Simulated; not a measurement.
**Is this Hg3Mo structure a true minimum?**

Theory: DFT PBE, scalar-relativistic, plane waves, PAW. Cutoff 420 eV; k points 12×12×12 on the computed 4-atom cell (Γ-centred); Gaussian smearing, width 0.10 eV; no spin polarisation.

The cell below (4 atoms, Pm-3m (No. 221)) is relaxed within its symmetry. It is a trial structure, and others of Hg3Mo can lie lower.

```xyz
4
Lattice="4.2938 0.0000 0.0000 0.0000 4.2938 0.0000 0.0000 0.0000 4.2938" Properties=species:S:1:pos:R:3 pbc="T T T"
Hg    0.0000    2.1469    2.1469
Hg    2.1469    0.0000    2.1469
Hg    2.1469    2.1469    0.0000
Mo    0.0000    0.0000    0.0000
```

For the test a repeat of it with 8 atoms was strained at random by about 1.5 %, the atoms were moved at random (σ = 0.10 Å), and all was relaxed without symmetry on a coarse k mesh with 0.1 eV smearing.

The k mesh leaves about 4 meV/atom of noise in metals. Spin–orbit coupling is left out.

Q: Does it come back?

A: It returns to Pm-3m (No. 221), within 1 meV/atom of the start's energy. No instability shows in this cell, though one random start can't exclude a very soft mode.

Cost: 3 runs of about 13 core-minutes in all, on Intel Xeon Platinum 8488C (Sapphire Rapids) (shared hosts).